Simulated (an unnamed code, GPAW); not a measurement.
KCdF3: GLLB-SC, run from Python

These are simulated results from GPAW 26.7.0, not measurements. The cell was built from a prototype and was relaxed with r2SCAN in plane waves (unnamed code). It may be hypothetical. All runs are without spin polarisation.

It is cubic, Pm-3m (No. 221); conventional cell a = 4.386 Å, 16.87 Å³ an atom. K is surrounded by 12 F at 3.10 Å; Cd is surrounded by 6 F at 2.19 Å; F is surrounded by 2 Cd at 2.19 Å and 4 K at 3.10 Å.

GLLB-SC is a model potential. Its fundamental gap is the Kohn-Sham gap plus a derivative discontinuity, which the script evaluates at the band edges among the listed k points. Its total energy isn't variational and serves nothing here.

run.py reads:

```python
import json
from ase import Atoms
from gpaw import GPAW, PW, FermiDirac

atoms = Atoms(['K', 'Cd', 'F', 'F', 'F'],
              cell=[[4.38571063, 0.0, 0.0], [0.0, 4.38571063, 0.0], [0.0, 0.0, 4.38571063]],
              scaled_positions=[[0.0, 0.0, 0.0], [0.5, 0.5, 0.5], [0.5, 0.5, 0.0], [0.5, 0.0, 0.5], [0.0, 0.5, 0.5]],
              pbc=True)
calc = GPAW(mode=PW(400), xc='GLLBSC', kpts={'size': (4, 4, 4), 'gamma': True},
            occupations=FermiDirac(0.02), maxiter=100, legacy_gpaw=True, txt='gpaw.txt')
atoms.calc = calc
res = {'energy': atoms.get_potential_energy(force_consistent=True)}
res['electrons'] = calc.get_number_of_electrons()
res['k'] = calc.get_ibz_k_points().tolist()
res['levels'] = [calc.get_eigenvalues(kpt=i).tolist() for i in range(len(res['k']))]
points = [[0.0, 0.0, 0.0], [0.0, 0.5, 0.0], [0.5, 0.5, 0.0], [0.5, 0.5, 0.5]]
bands = calc.fixed_density(kpts=points, symmetry='off', nbands=round(res['electrons']) // 2 + 6, convergence={'bands': -2}, txt='bands.txt')
res['points'] = [bands.get_eigenvalues(kpt=i).tolist() for i in range(len(points))]
homo, lumo = bands.get_homo_lumo()
potential = calc.hamiltonian.xc.response.calculate_discontinuity_potential(homo, lumo)
res['discontinuity'] = bands.hamiltonian.xc.response.calculate_discontinuity(potential)
json.dump(res, open('results.json', 'w'))
print('free energy (eV):', round(res['energy'], 5))
```

Command: `python run.py`.

The log gpaw.txt, trimmed of paths, versions and times, then the last line on the terminal. An iter line gives the energy in eV and the logarithms of the changes of orbitals (plane waves alone) and density (c: converged):

```
___ ___ ___ _ _ _
 |   |   |_  | | | |

 | | | | | . | | | |

 |__ |  _|___|_____|  26.7.0
 |___|_|

Input parameters:
  kpts: {gamma: True,
         size: (4, 4, 4)}
  maxiter: 100
  mode: {ecut: 400.0,
         name: pw}
  occupations: {fixmagmom: False,
                name: fermi-dirac,
                width: 0.02}
  xc: GLLBSC

System changes: positions, numbers, cell, pbc, initial_charges, initial_magmoms

Initialize ...

species:
  K:
    name:    Potassium
    Z:       19.0
    valence: 9
    core:    10
    charge:  0.0  # [|e|]
    compensation charges:
      type: gauss
      rc: 0.35  # [Å]
      lmax: 2
    cutoffs:
      filter: 1.91  # [Å]
      core: 1.27  # [Å]
    projectors
    | kind |    occ | energy [eV] | rcut [Å] |

    |------|--------|-------------|----------|

    |   3s |  2.000 |     -35.517 |    1.122 |

    |   4s |  1.000 |      -3.176 |    1.122 |

    |   3p |  6.000 |     -18.819 |    1.106 |

    |    p |        |       8.392 |    1.106 |

    |    d |        |       0.000 |    0.937 |

    Using partial waves for K as LCAO basis

  Cd:
    name:    Cadmium
    Z:       48.0
    valence: 12
    core:    36
    charge:  0.0  # [|e|]
    compensation charges:
      type: gauss
      rc: 0.38  # [Å]
      lmax: 2
    cutoffs:
      filter: 2.12  # [Å]
      core: 2.62  # [Å]
    projectors
    | kind |    occ | energy [eV] | rcut [Å] |

    |------|--------|-------------|----------|

    |   5s |  2.000 |      -8.047 |    1.191 |

    |   5p |  0.000 |      -3.235 |    1.228 |

    |   4d | 10.000 |     -14.478 |    1.164 |

    |    s |        |      19.165 |    1.191 |

    |    p |        |      23.976 |    1.228 |

    |    d |        |      12.733 |    1.164 |

    Using partial waves for Cd as LCAO basis

  F:
    name:    Fluorine
    Z:       9.0
    valence: 7
    core:    2
    charge:  0.0  # [|e|]
    compensation charges:
      type: gauss
      rc: 0.20  # [Å]
      lmax: 2
    cutoffs:
      filter: 1.14  # [Å]
      core: 0.74  # [Å]
    projectors
    | kind |    occ | energy [eV] | rcut [Å] |

    |------|--------|-------------|----------|

    |   2s |  2.000 |     -36.122 |    0.635 |

    |   2p |  5.000 |     -16.598 |    0.635 |

    |    s |        |      -8.911 |    0.635 |

    |    p |        |      10.613 |    0.635 |

    |    d |        |       0.000 |    0.635 |

    Using partial waves for F as LCAO basis

Reference energy: -176578.602314  # eV

Spin-paired calculation

Convergence criteria:
 Maximum [total energy] change in last 3 cyles: 0.0005 eV / valence electron
 Maximum integral of absolute [dens]ity change: 0.0001 electrons / valence electron
 Maximum integral of absolute [eigenst]ate change: 4e-08 eV^2 / valence electron
 Maximum number of scf [iter]ations: 100
 (Square brackets indicate name in SCF output, whereas a 'c' in
 the SCF output indicates the quantity has converged.)

Symmetries present (total): 48

  ( 1  0  0)  ( 1  0  0)  ( 1  0  0)  ( 1  0  0)  ( 1  0  0)  ( 1  0  0)
  ( 0  1  0)  ( 0  1  0)  ( 0  0  1)  ( 0  0  1)  ( 0  0 -1)  ( 0  0 -1)
  ( 0  0  1)  ( 0  0 -1)  ( 0  1  0)  ( 0 -1  0)  ( 0  1  0)  ( 0 -1  0)

  ( 1  0  0)  ( 1  0  0)  ( 0  1  0)  ( 0  1  0)  ( 0  1  0)  ( 0  1  0)
[... 23 lines left out ...]
  (-1  0  0)  (-1  0  0)  (-1  0  0)  (-1  0  0)  (-1  0  0)  (-1  0  0)
  ( 0  0  1)  ( 0  0  1)  ( 0  0 -1)  ( 0  0 -1)  ( 0 -1  0)  ( 0 -1  0)
  ( 0  1  0)  ( 0 -1  0)  ( 0  1  0)  ( 0 -1  0)  ( 0  0  1)  ( 0  0 -1)

64 k-points: 4 x 4 x 4 Monkhorst-Pack grid + [1/8,1/8,1/8]
10 k-points in the irreducible part of the Brillouin zone
       k-points in crystal coordinates                weights
   0:     0.00000000    0.00000000    0.00000000          1/64
   1:     0.25000000    0.00000000    0.00000000          6/64
   2:     0.25000000    0.25000000    0.00000000         12/64
   3:     0.25000000    0.25000000    0.25000000          8/64
   4:     0.50000000    0.00000000    0.00000000          3/64
   5:     0.50000000    0.25000000    0.00000000         12/64
   6:     0.50000000    0.25000000    0.25000000         12/64
   7:     0.50000000    0.50000000    0.00000000          3/64
   8:     0.50000000    0.50000000    0.25000000          6/64
   9:     0.50000000    0.50000000    0.50000000          1/64

Wave functions: Plane wave expansion
  Cutoff energy: 400.000 eV
  Number of coefficients (min, max): 1510, 1568
  Pulay-stress correction: 0.000000 eV/Ang^3 (de/decut=0.000000)
  Using FFTW library
  ScaLapack parameters: grid=1x1, blocksize=None
  Wavefunction extrapolation:
    Improved wavefunction reuse through dual PAW basis

Occupation numbers: Fermi-Dirac:
  width: 0.0200  # eV

Eigensolver
   Davidson(niter=2)

Densities:
  Coarse grid: 21*21*21 grid
  Fine grid: 42*42*42 grid
  Total Charge: 0.000000

Density mixing:
  Method: separate
  Backend: msr1
  Linear mixing parameter: 0.05
  old densities: 10
  Width of damping distribution: 1.1
  Damping of long wavelength oscillations: 20

Hamiltonian:
  XC and Coulomb potentials evaluated on a 42*42*42 grid
  Using the GLLBSC Exchange-Correlation functional
  External potential:
    NoExternalPotential

XC parameters: GLLBSC functional being used consists of
  -----------------------------------------------------------------------
  | Weight | Module     | Description                                   |

  -----------------------------------------------------------------------
  |  1.000 | SCREENING  | GGA_X_PBE_SOL with 2 nearest neighbor stencil |

  |  1.000 | RESPONSE   | eps=0.0500 eV                                 |

  |  1.000 | XC         | GGA_C_PBE_SOL with 2 nearest neighbor stencil |

  -----------------------------------------------------------------------

Total number of cores used: 1

Number of atoms: 5
Number of atomic orbitals: 26
Number of bands in calculation: 26
Number of valence electrons: 42
Bands to converge: occupied

... initialized

Initializing position-dependent things.

Density initialized from atomic densities
Creating initial wave functions:
  26 bands from LCAO basis set

    .----------.
   /|          |

  / |          |

 *  |          |

 | F|   Cd     |

 |  .--F-------.
 | /    F     /
 |/          /
 K----------*
Positions:
   0 K      0.000000    0.000000    0.000000    ( 0.0000,  0.0000,  0.0000)
   1 Cd     2.192855    2.192855    2.192855    ( 0.0000,  0.0000,  0.0000)
   2 F      2.192855    2.192855    0.000000    ( 0.0000,  0.0000,  0.0000)
   3 F      2.192855    0.000000    2.192855    ( 0.0000,  0.0000,  0.0000)
   4 F      0.000000    2.192855    2.192855    ( 0.0000,  0.0000,  0.0000)

Unit cell:
           periodic     x           y           z      points  spacing
  1. axis:    yes    4.385711    0.000000    0.000000    21     0.2088
  2. axis:    yes    0.000000    4.385711    0.000000    21     0.2088
  3. axis:    yes    0.000000    0.000000    4.385711    21     0.2088

  Lengths:   4.385711   4.385711   4.385711
  Angles:   90.000000  90.000000  90.000000

Effective grid spacing dv^(1/3) = 0.2088

iter:   1   -23.487276
iter:   2   -19.985676   -0.73  -1.17
iter:   3   -17.444779   -1.11  -1.21
iter:   4   -15.791484   -1.80  -1.47
iter:   5   -17.354454   -1.09  -1.58
iter:   6   -15.752440   -1.81  -1.65
iter:   7   -15.600912   -2.59  -2.16
iter:   8   -15.762148   -3.29  -2.22
iter:   9   -15.819775   -3.79  -2.72
iter:  10   -15.823660   -4.93  -3.41
iter:  11   -15.824574c  -4.97  -3.56
iter:  12   -15.821036c  -6.17  -4.16c
iter:  13   -15.820895c  -6.65  -4.29c
iter:  14   -15.821476c  -7.22  -5.00c
iter:  15   -15.820891c  -7.65c -4.94c

Converged after 15 iterations.

Energy contributions relative to reference atoms: (reference = -176578.602314)

Kinetic:        +48.914197
Potential:      -36.815581
External:        +0.000000
XC:             -28.106461
Entropy (-ST):   -0.000000
Local:           +0.186954
SIC:             +0.000000
--------------------------
Free energy:    -15.820891
Extrapolated:   -15.820891

GLLBSC response reference energy: -1.97008 eV (from HOMO)

Showing only first 2 kpts
 Kpt  Band  Eigenvalues  Occupancy
  0    19     -3.77997    2.00000
  0    20     -3.77997    2.00000
  0    21      2.52962    0.00000
  0    22      8.87139    0.00000

  1    19     -3.70278    2.00000
  1    20     -3.70277    2.00000
  1    21      3.37817    0.00000
  1    22      8.12793    0.00000

Fermi level: -0.11162

Gap: 4.499 eV
Transition (v -> c):
  (s=0, k=7, n=20, [0.50, 0.50, 0.00]) -> (s=0, k=0, n=21, [0.00, 0.00, 0.00])
Direct/indirect transitions are different
Direct gap: 6.310 eV
Transition at: (s=0, k=0, n=20, [0.00, 0.00, 0.00])

free energy (eV): -15.82089
```

The gap in the log is over the mesh alone; results.json adds the listed points. GLLB-SC gives a gap of 6.17 eV (4.499 eV Kohn-Sham over the listed points plus 1.672 eV discontinuity). On the same cell, plane-wave PBE (unnamed code, 6×6×6 k points and the special points) gives a gap of 3.12 eV and r2SCAN a gap of 3.84 eV; on shared hosts these took about 3.3 and 7.9 core-seconds on the 5-atom cell. Semilocal gaps usually lie below measured ones.

The runs are scalar-relativistic, without spin-orbit coupling.
